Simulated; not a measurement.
Ba₂CaTeO₆, elpasolite, relaxed with r2SCAN in a PAW code: space group Fm-3m (No. 225), cubic; conventional cell a = 8.409 Å, 14.87 Å³ an atom. Around Ba lie 12 O at 2.98 Å; around Ca lie 6 O at 2.27 Å; around Te lie 6 O at 1.93 Å; around O lie 1 Te at 1.93 Å and 1 Ca at 2.27 Å and 4 Ba at 2.98 Å. The primitive cell holds 10 atoms in 148.67 Å³. Note: simulated data, non-magnetic, for a generated structure that need not be the stable one.

Computed values: HSE06 (4×4×4) gives a least gap of 5.22 eV, direct. In PBE's bands the lowest conduction level rises by 0.045 eV from Γ to the point 0.0747 1/Å along Γ–X; the direct gap at Γ is 3.50 eV. r2SCAN's ε∞ is 3.68.

**Question.** What is the density?

**Answer.** The cell holds 2 Ba, 1 Ca, 1 Te, 6 O: M = 2×137.327 + 1×40.078 + 1×127.600 + 6×15.999 = 538.33 u in V = 148.67 Å³. ρ = 1.66054 × M/V = 1.66054 × 538.33/148.67 = 6.013 g/cm³, for the static r2SCAN lattice.

**Question.** At what wavelength does absorption set in by HSE06, excitons left aside?

**Answer.** λ = 1239.84 eV nm/E: 238 nm for the least gap. That lies in the ultraviolet, so by this gap the crystal is transparent to visible light.

**Question.** Estimate the electron mass at Γ from the rise of PBE's conduction level.

**Answer.** A parabola gives m*/mₑ = (ħ²/2mₑ) k²/ΔE = 3.810 × 0.0747²/0.045 = 0.472. The band flattens away from Γ; with E(1 + E/E_g) = ħ²k²/2m* the mass at the edge is 0.472/(1 + 0.045/3.50) = 0.466 (1/E_g is only a rough value for the bending). It is PBE's mass, and a gap that is too small makes it too light.

**Question.** What refractive index and reflectivity at normal incidence follow, below the gap and above the phonons?

**Answer.** n = √3.68 = 1.918; R = ((n − 1)/(n + 1))² = (0.918/2.918)² = 9.9 % a face.

No spin-orbit coupling is included; it can move band edges with weight on the heavy atoms by tenths of an eV.

The meshes of the hybrids are coarse, so their gaps aren't converged to the digits shown.

Run times: 6 timed runs behind this (inputs of 10 atoms) took 2.5 to 84 s of wall time each (median 13 s), on 4 threads of Arm Neoverse V2. Of these: PBE band structure, 4.7 s; PBE relaxation, 10 s; r2SCAN relaxation, 15 s; HSE06 single point, 84 s. Launch command: `dft run input.yaml --threads 4 --pin off --max-ram 7372MiB --backend cpu --events-out ev --progress --plain --runs-dir out`. The times give a sense of scale, and aren't a controlled comparison. The hosts were shared with other jobs. The program was a development build.
